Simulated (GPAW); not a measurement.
## TiO: single point with PBE

The system is TiO.

```
Ti O
1.0
     0.00000    2.46929    2.46929
     2.46929    0.00000    2.46929
     2.46929    2.46929    0.00000
Ti O
1 1
Direct
  0.00000 0.00000 0.00000
  0.25000 0.25000 0.25000
```

The cell comes from a database or a generator and needn't be the stable form of this composition.

* Program: GPAW 26.7.0
* Task: single point
* Functional: PBE
* Potentials or basis: GPAW PAW data sets (gpaw-data 1.2.1)
* Cutoff: 650 eV
* Basis: pw
* k mesh: 8 × 8 × 8
* Occupations: fermi-dirac, width 0.05 eV
* Spin: no spin polarisation

```json
{
  "Pressure": "-23.0 GPa",
  "Band gap on the k mesh": "none (metal or under the smearing width)"
}
```

Levels at points of the mesh, in eV from the Fermi level:
| k point | band 7 | band 8 | band 9 | band 10 | band 11 | band 12 |
| --- | --- | --- | --- | --- | --- | --- |
| (0.00, 0.00, 0.00) | -6.05 | -6.05 | -1.34 | 0.36 | 0.36 | 2.39 |
| (0.50, 0.50, 0.00) | -5.44 | -5.44 | -1.22 | 0.37 | 0.96 | 1.36 |
| (0.50, 0.50, 0.50) | -5.78 | -5.78 | -0.03 | 0.54 | 0.54 | 1.73 |

Wall time 15 s on 1 thread of Arm Neoverse V1 (shared host), peak memory 0.14 GiB.

Caveat: the cutoff is short for stress and forces, so pressures can be off by a GPa or more; so large a pressure means that the cell lies far from this level's equilibrium, or that cutoff or potentials fall short; semilocal functionals often make such compounds metallic where correlation or magnetic order opens a gap, which also shifts bond lengths.
